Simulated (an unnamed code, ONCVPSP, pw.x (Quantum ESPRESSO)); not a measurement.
**From atom to crystal: ONCV potential for oxygen (O)**

```json
{
  "Element": "oxygen (O)",
  "Generator": "ONCVPSP 4.0.1.1 (patched build)",
  "Type": "optimised norm-conserving Vanderbilt (ONCV)",
  "Functional": "PBE",
  "Relativity": "scalar-relativistic",
  "Frozen core": "[He]",
  "Valence charge": "6",
  "Reference configuration": "2s2 2p2 (charge +2)",
  "Partial waves": "2s: rc 0.65 bohr, ncon 3, nbas 7, qcut 10.1 1/bohr, 2 projectors, debl 3.8 Ha; 2p: rc 1.25 bohr, ncon 4, nbas 9, qcut 14.1 1/bohr, 2 projectors, debl 0.4 Ha; d scattering state at 0.04 Ha: rc 1.00 bohr, ncon 5, nbas 9, qcut 10.4 1/bohr, 1 projector",
  "Local potential": "polynomial inside 0.45 bohr (lpopt 1, dvloc0 -1 Ha)",
  "Core correction": "Teter function, fcfact 4, rcfact 1.35"
}
```

In the p channel the program set the typed energies aside and used -1.589, 0.250 Ha.

Atomic tests: cutoffs needed: 52 Ha and 67 Ha (the cutoffs (Ha) at which the residual kinetic energy of the hardest occupied pseudo-wave falls to 1 and 0.1 mHa per electron); ghost test: no bound ghost flagged; GHOST(+) flagged for s at 498.6 eV; largest excitation error: +66 meV (all-electron minus pseudo) for 2s1 2p4, out of 4 test configurations.

Crystal test: fcc O in pw.x 7.5, no spin, 18³ k-points, Fermi–Dirac smearing 0.01 Ry, cutoffs 155/620 Ry. The reference is all-electron LAPW (unnamed code) with the same functional, mesh and smearing; V0 and B0 come from Birch–Murnaghan fits to the pressures at five volumes. Errors are pseudo minus all-electron; Δ is the rms difference of the E(V) curves that follow from these fits, minima aligned, over ±6 % about the mean V0. Mesh and smearing are coarse, so the numbers serve the comparison and aren't converged zero-temperature values; the lattice is a test structure that the element need not adopt. Spin polarisation is left out.

All-electron: a0 = 3.181 Å (V0 = 8.05 Å³/atom), B0 = 135.7 GPa.

Question: How far does the potential miss the all-electron equation of state?

Answer: mean pressure error (GPa): -0.55; a0 (Å): 3.177; a0 error (%): -0.14; B0 error (%): +0.7; Δ (meV/atom): 1.0.

```tsv
V (Å³/atom)	P all-electron (GPa)	P pseudo (GPa)
7.639	8.07	7.42
7.840	3.82	3.22
8.041	0.14	-0.41
8.242	-3.03	-3.55
8.443	-5.77	-6.24
```

Question: At the middle volume, how do free energy and pressure move when the wave cutoff is lowered (ecutrho kept at four times it)?

Answer:

```
cutoff (Ry)  shift of F (meV/atom)  shift of P (GPa)
         70                +1235.9            -87.10
         93                 +183.9            -20.42
        124                   +8.1             -1.27
```

Input at the middle volume:

```
&control
  calculation='scf', prefix='x', pseudo_dir='./', outdir='./tmp', tstress=.true., disk_io='none'
/
&system
  ibrav=0, nat=1, ntyp=1, ecutwfc=155, ecutrho=620, nbnd=10,
  occupations='smearing', smearing='fd', degauss=0.01
/
&electrons
  conv_thr=1e-09, mixing_beta=0.4, electron_maxstep=70
/
ATOMIC_SPECIES
O 1.0 O.UPF
CELL_PARAMETERS angstrom
  0.00000000 1.59010824 1.59010824
  1.59010824 0.00000000 1.59010824
  1.59010824 1.59010824 0.00000000
ATOMIC_POSITIONS crystal
O 0.0000 0.0000 0.0000
K_POINTS automatic
18 18 18 0 0 0
```

```bash
pw.x < O.scf.in > O.scf.out
```

Lines of the output:

```
Message from routine setup:
     using ibrav=0 with symmetry is DISCOURAGED, use correct ibrav instead
     lattice parameter (alat)  =       4.2495  a.u.
     unit-cell volume          =      54.2634 (a.u.)^3
     number of electrons       =         6.00
     number of Kohn-Sham states=           10
     kinetic-energy cutoff     =     155.0000  Ry
     charge density cutoff     =     620.0000  Ry
     scf convergence threshold =      1.0E-09
     Exchange-correlation= PBE
     number of k points=   195  Fermi-Dirac smearing, width (Ry)=  0.0100
     iteration #  1     ecut=   155.00 Ry     beta= 0.40
     total energy              =     -32.47290328 Ry
     estimated scf accuracy    <       1.11020381 Ry
     iteration #  2     ecut=   155.00 Ry     beta= 0.40
     total energy              =     -32.49730010 Ry
     estimated scf accuracy    <       0.11122092 Ry
     iteration #  3     ecut=   155.00 Ry     beta= 0.40
     total energy              =     -32.51958512 Ry
     estimated scf accuracy    <       0.00029060 Ry
     iteration #  4     ecut=   155.00 Ry     beta= 0.40
     total energy              =     -32.51962584 Ry
     estimated scf accuracy    <       0.00051611 Ry
     iteration #  5     ecut=   155.00 Ry     beta= 0.40
     total energy              =     -32.51965596 Ry
     estimated scf accuracy    <       0.00005087 Ry
     iteration #  6     ecut=   155.00 Ry     beta= 0.40
     total energy              =     -32.51966074 Ry
     estimated scf accuracy    <       0.00000471 Ry
     iteration #  7     ecut=   155.00 Ry     beta= 0.40
     total energy              =     -32.51966122 Ry
     estimated scf accuracy    <       0.00000065 Ry
     iteration #  8     ecut=   155.00 Ry     beta= 0.40
     total energy              =     -32.51966157 Ry
     estimated scf accuracy    <       0.00000055 Ry
     iteration #  9     ecut=   155.00 Ry     beta= 0.40
     the Fermi energy is     4.6874 ev
!    total energy              =     -32.51966161 Ry
     estimated scf accuracy    <          2.5E-10 Ry
     smearing contrib. (-TS)   =      -0.00561339 Ry
     The total energy is F=E-TS. E is the sum of the following terms:
     one-electron contribution =      -2.54327163 Ry
     hartree contribution      =       5.04368733 Ry
     xc contribution           =      -7.54986726 Ry
     ewald contribution        =     -27.46459665 Ry
     convergence has been achieved in   9 iterations
          total   stress  (Ry/bohr**3)                   (kbar)     P=       -4.06
     Message from routine punch:
     Nothing written, as per user request (disk_io='none')
```

The run at the middle volume (195 k-points, 9 iterations) took about 38 s on one core of a shared host (Neoverse-V2, 64 threads, 251 GiB, load 26).
